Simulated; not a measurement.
SrZrO₂: from a guess to a relaxed structure

These are results of DFT PBE, scalar-relativistic, plane waves, PAW, not measurements. Cutoff 420 eV, Gaussian smearing, Γ-centred meshes. Cell and atoms relax first on a coarse mesh, the cell is then made exact in the group found at 0.06 to 0.08 Å, and last on a converged mesh; the steps can't lower the symmetry of their start. No spin polarisation.

The guess for SrZrO₂ was proposed by analogy with related compounds (P6_3/mmc, No. 194). Its size is a guess.

```
CELL_PARAMETERS angstrom
3.40000 0.00000 0.00000
-1.70000 2.94449 0.00000
0.00000 0.00000 12.10000
ATOMIC_POSITIONS crystal
Sr 0.00000 0.00000 0.00000
Sr 0.00000 0.00000 0.50000
Zr 0.33333 0.66667 0.75000
Zr 0.66667 0.33333 0.25000
O 0.66667 0.33333 0.84100
O 0.66667 0.33333 0.65900
O 0.33333 0.66667 0.34100
O 0.33333 0.66667 0.15900
```

Energies over the elements count from the elements' standard structures at the same level (O₂ as a molecule), with no fitted energy shifts.

Question: Which structure results?

Answer: The symmetry stays P6_3/mmc (No. 194). The volume per atom shrinks by 7.5 %, from 15.1 to 14.0 Å³. The shortest distance goes from 2.20 Å (O–O) to 2.34 Å (Zr–O). Conventional cell: a = 3.301 Å, c = 11.880 Å. Sr has 6 O at 2.50 Å, 6 Sr at 3.30 Å and 6 Zr at 3.53 Å; Zr is surrounded by 6 O at 2.34 Å, 6 Zr at 3.30 Å and 6 Sr at 3.53 Å; O is surrounded by 3 Zr at 2.34 Å, 3 Sr at 2.50 Å and 1 O at 2.71 Å.

```
Sr Zr O
1.0
     3.30108    0.00000    0.00000
    -1.65054    2.85882    0.00000
     0.00000    0.00000   11.87969
Sr Zr O
2 2 4
Cartesian
  0.0000 0.0000 0.0000
  0.0000 0.0000 5.9398
  0.0000 1.9059 8.9098
  1.6505 0.9529 2.9699
  1.6505 0.9529 10.2635
  1.6505 0.9529 7.5561
  0.0000 1.9059 4.3236
  0.0000 1.9059 1.6162
```

Question: How does it come out in energy, and is it a metal?

Answer: The energy over the elements is −2.52 eV/atom and the gap on the 12×12×4 mesh of the 8-atom cell is 0 eV (the bands overlap slightly).

The last run used Gaussian smearing of 0.10 eV. The zero gap may come from the functional, which often closes small gaps, or the cell may be a true semimetal. A structure relaxed within its symmetry needn't be a true minimum. Another cell of the same search, in P4/mmm, lies 139 meV/atom lower, so this cell isn't the stable form at this level.

Wall-clock times, where recorded: PBE single point (8 atoms), 26 s; PBE cell relaxation (3 runs, 4 to 8 atoms), 21 s to 3.4 min each. They ran on one thread of Intel Xeon at 2.5 GHz (Skylake/Cascade Lake). Launch command: `dft run input.yaml --threads 1 --pin off --max-ram 2560MiB --backend cpu --events-out ev --progress --plain --runs-dir out`. Each time covers all that its run computed. The hosts were shared with other jobs. The program was a development build.
